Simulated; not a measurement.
All numbers below come from an electronic-structure code, DFT PBE, scalar-relativistic, plane waves, PAW. All cells share a 420 eV cutoff and Γ-centred k meshes spaced at most about 0.3 Å⁻¹ (about 0.25 or finer for metals, 2π included). No spin polarisation.

These are static total energies at zero pressure.

Compare these two cells of Sn2GeP2, each relaxed at this level.

A.

Space group P-3m1 (No. 164). a = 3.858 Å, b = 3.858 Å, c = 8.760 Å, α = 90.00°, β = 90.00°, γ = 120.00°
```tsv
atom	site	symmetry	x	y	z
Sn	2d	3m.	0.6667	0.3333	0.3489
Ge	1a	-3m.	0.0000	0.0000	0.0000
P	2d	3m.	0.6667	0.3333	0.8282
```

B.

Space group I4/mmm (No. 139). a = 5.140 Å, b = 5.140 Å, c = 8.856 Å, α = 90.00°, β = 90.00°, γ = 90.00°
| atom | site | symmetry | x | y | z |
| --- | --- | --- | --- | --- | --- |
| Sn | 4e | 4mm | 0.0000 | 0.0000 | 0.3390 |
| Ge | 2a | 4/mmm | 0.0000 | 0.0000 | 0.0000 |
| P | 4d | -4m2 | 0.0000 | 0.5000 | 0.2500 |

Question: Which is lower in energy, and by how much?

Answer: A is lower, by 0.32 eV/atom. A has space group P-3m1 (No. 164), 22.6 Å³/atom and no gap on its mesh; B has space group I4/mmm (No. 139), 23.4 Å³/atom and no gap. Counting Ge or P atoms around Sn (for each partner element, those within 1.25 times its shortest distance or 1.15 times the sum of covalent radii, where it is the nearest in units of that sum or under 1.3), A has Sn 3 and B has Sn 5. The denser one is the lower, and pressure would at first widen the difference. Even the lower one lies +0.05 eV/atom against the reference forms of the elements (uncorrected), so neither is stable at this level. In A, Sn has 3 P at 2.71 Å; Ge has 6 P at 2.69 Å; P is surrounded by 3 Ge at 2.69 Å and 3 Sn at 2.71 Å. In B, around Sn lie 4 P at 2.69 Å, 1 Sn at 2.85 Å and 1 Ge at 3.00 Å; Ge has 2 Sn at 3.00 Å and 8 P at 3.39 Å; P has 4 Sn at 2.69 Å and 4 Ge at 3.39 Å. Both come from invented guesses. Checks on A: phonons real on a 2×2×1 q mesh, imaginary between its points (to 29i cm⁻¹, which can come from the interpolation).

Cells relaxed within their symmetry can be saddle points.
